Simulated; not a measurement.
# Y started on a Ga site next to Y started on a Ga site in spinel ZnGa2O4, 56 atoms, charge 0

All numbers below come from DFT, PBEsol, PAW, plane waves.

Command:

```sh
dft run in.yaml --threads 7 --pin off --max-ram 13300MiB --runs-dir r --events-out ev --progress --plain
```

The input less its lattice and atoms:

```yaml
crystal:
  symmetry: { detect: false }
kpoints:
  mp_grid: { grid: [1, 1, 1], shift: [0.25, 0.25, 0.25] }
hamiltonian:
  xc: pbesol
scf:
  occupations: { method: fermi_dirac, width: 0.01 }
relax:
  f_tol: 0.03
  max_steps: 80
  escape_saddle: false
  adjacent_minimum: "off"
output:
  forces: true
  eigenvalues: true
  populations: true
```

Start:

```
Zn Ga O Y
1.0
     8.34002    0.00000    0.00000
     0.00000    8.34002    0.00000
     0.00000    0.00000    8.34002
Zn Ga O Y
8 14 32 2
Cartesian
  7.3357 3.1463 3.1205
  3.1440 7.2918 3.1181
  3.1272 3.1241 7.3001
  1.0492 1.0091 1.0198
  7.2804 7.2787 7.2920
  5.1848 5.2149 1.0428
  5.2023 1.0071 5.2099
  1.0734 5.2162 5.2188
  4.1820 8.3234 8.3355
  6.2528 2.1090 8.3231
  6.2603 8.2947 2.0756
  0.0244 4.1846 0.0102
  2.1089 6.2306 8.3168
  8.3178 8.3145 4.1709
  2.0776 4.1455 2.0956
  4.2048 2.0755 2.0924
  6.2423 6.2431 4.1393
  2.1001 8.3362 6.2536
  6.2605 4.1737 6.2505
  8.3032 6.2294 2.0765
  8.3385 2.0791 6.2490
  4.1768 6.2298 6.2514
  4.2829 0.0870 1.9961
  6.1590 1.9803 1.9830
  4.2694 1.9918 0.1131
  6.1499 0.0904 0.1207
  0.0975 4.2668 1.9915
  1.9756 6.1483 1.9857
  0.0668 6.1548 0.1135
  1.9948 4.2705 0.0936
  0.0801 0.1001 6.1650
  1.9926 1.9810 6.1538
  0.0877 1.9913 4.2923
  1.9758 0.0789 4.2686
  2.1944 2.2181 2.1440
  4.0897 4.0849 2.1916
  4.1233 2.1992 4.0592
  2.1681 4.0846 4.0733
  4.2722 4.2520 6.1770
  6.1482 6.1796 6.1620
  4.2763 6.1561 4.2475
  6.1621 4.2547 4.2983
  6.3837 6.3422 2.1975
  8.2607 8.2606 2.1720
  8.2629 6.3658 4.0982
  6.3580 8.2563 4.0916
  6.3337 2.1788 6.3433
  8.2545 4.0564 6.3709
  8.2849 2.1938 8.2248
  6.3812 4.0952 8.2663
  2.1403 6.3619 6.3763
  4.0682 8.2309 6.3319
  4.0724 6.3727 8.2108
  2.1601 8.2465 8.2172
  4.1659 4.1579 4.2059
  2.1013 2.0750 4.1962
```

Steps:

```csv
step,energy less the first (eV),largest force component (eV/Å)
start,0.000,5.343
1,-4.667,0.885
2,-4.949,0.421
3,-5.018,0.059
4,-5.019,0.013
```

A structure on the way, about -4.95 eV from the start:

```xyz
56
Lattice="8.3400 0.0000 0.0000 0.0000 8.3400 0.0000 0.0000 0.0000 8.3400" Properties=species:S:1:pos:R:3 pbc="T T T"
Zn    7.2982    3.1220    3.1156
Zn    3.1307    7.2916    3.1091
Zn    3.1268    3.1227    7.3655
Zn    1.0121    1.0117    0.9937
Zn    7.3047    7.2949    7.3533
Zn    5.2407    5.2273    0.9835
Zn    5.2558    1.0042    5.2292
Zn    1.0114    5.2476    5.2228
Ga    4.1734    0.0038    0.0081
Ga    6.2526    2.0942    0.0014
Ga    6.2615    0.0112    2.0909
Ga    0.0041    4.1669    0.0005
Ga    2.0954    6.2475    0.0038
Ga    8.2849    8.2693    4.2264
Ga    2.0745    4.1758    1.9787
Ga    4.1928    2.0740    1.9748
Ga    6.3086    6.3050    4.2174
Ga    2.0560    8.2875    6.3161
Ga    6.3130    4.1968    6.2996
Ga    0.0103    6.2509    2.0901
Ga    8.2908    2.0461    6.3098
Ga    4.2193    6.3084    6.3156
O     4.2564    0.0863    1.9671
O     6.1713    2.0065    1.9633
O     4.3057    1.9526    0.0314
O     6.1719    0.0871    0.1123
O     0.0876    4.2519    1.9725
O     2.0135    6.1640    1.9657
O     0.0955    6.1724    0.1169
O     1.9611    4.2991    0.0387
O     0.0767    0.0619    6.2168
O     1.9485    1.9414    6.3154
O     8.1984    1.8979    4.3322
O     1.9144    8.1895    4.3390
O     2.2216    2.2062    1.9258
O     4.0504    4.0460    1.9353
O     4.2025    2.0530    3.9614
O     2.0531    4.1896    3.9622
O     4.3119    4.3219    6.3295
O     6.1889    6.1751    6.2237
O     4.3508    6.3911    4.3376
O     6.3902    4.3491    4.3253
O     6.3331    6.3434    2.1794
O     8.2565    8.2492    2.1974
O     8.2326    6.3445    4.0691
O     6.3562    8.2270    4.0734
O     6.3186    2.1967    6.3821
O     8.2801    4.0612    6.3759
O     8.1976    2.1603    8.2725
O     6.3871    4.0903    8.2592
O     2.2178    6.3076    6.3743
O     4.0609    8.2802    6.3868
O     4.0959    6.3877    8.2779
O     2.1754    8.1986    8.2765
Y     4.2362    4.2360    4.0952
Y     2.0053    1.9968    4.0776
```

End:

```
Zn Ga O Y
1.0
     8.34002    0.00000    0.00000
     0.00000    8.34002    0.00000
     0.00000    0.00000    8.34002
Zn Ga O Y
8 14 32 2
Direct
  0.87531 0.37464 0.37199
  0.37541 0.87451 0.37195
  0.37519 0.37442 0.88159
  0.12064 0.11987 0.11758
  0.87524 0.87449 0.88138
  0.63033 0.62957 0.11772
  0.63003 0.12027 0.62812
  0.12104 0.62919 0.62810
  0.50076 0.99962 0.00005
  0.75050 0.24934 0.00006
  0.75051 0.99960 0.25067
  0.00036 0.50001 0.00004
  0.25009 0.74972 0.00007
  0.99430 0.99351 0.50564
  0.24850 0.50163 0.23855
  0.50244 0.24777 0.23856
  0.75631 0.75555 0.50537
  0.24725 0.99440 0.75613
  0.75560 0.50273 0.75616
  0.00036 0.74974 0.25067
  0.99520 0.24650 0.75613
  0.50349 0.75486 0.75618
  0.51123 0.01006 0.23614
  0.74010 0.23884 0.23619
  0.51551 0.23466 0.00536
  0.73981 0.01032 0.01378
  0.01080 0.51046 0.23614
  0.23959 0.73931 0.23618
  0.01107 0.73905 0.01379
  0.23541 0.51473 0.00534
  0.00915 0.00838 0.74375
  0.23368 0.23290 0.75747
  0.98384 0.22952 0.51921
  0.23030 0.98300 0.51922
  0.26510 0.26431 0.23241
  0.48593 0.48518 0.23269
  0.50395 0.24584 0.47724
  0.24658 0.50310 0.47722
  0.51693 0.51618 0.75777
  0.74151 0.74075 0.74362
  0.52046 0.76594 0.51905
  0.76667 0.51970 0.51905
  0.76147 0.76071 0.26296
  0.98955 0.98878 0.26316
  0.98863 0.76122 0.48842
  0.76201 0.98786 0.48842
  0.75848 0.26256 0.76455
  0.99229 0.48665 0.76449
  0.98523 0.26023 0.99090
  0.76562 0.48904 0.99092
  0.26332 0.75769 0.76455
  0.48740 0.99154 0.76450
  0.48981 0.76487 0.99092
  0.26099 0.98445 0.99091
  0.50833 0.50762 0.49284
  0.24205 0.24119 0.49229
```

The run converged.

Time: 35 s of wall time on 7 threads of a Neoverse-V2 processor, on a host shared with other runs; peak host memory 1.5 GiB.

Task: How much energy did the relaxation gain, and which atom moved most?

Result: 5.02 eV in 4 steps, from a start with small random displacements; atom 36 (O) moved 0.26 Å, the median atom 0.06 Å (drift of the whole cell removed).

The one k point has no symmetry partners, which can distort the end along one axis.
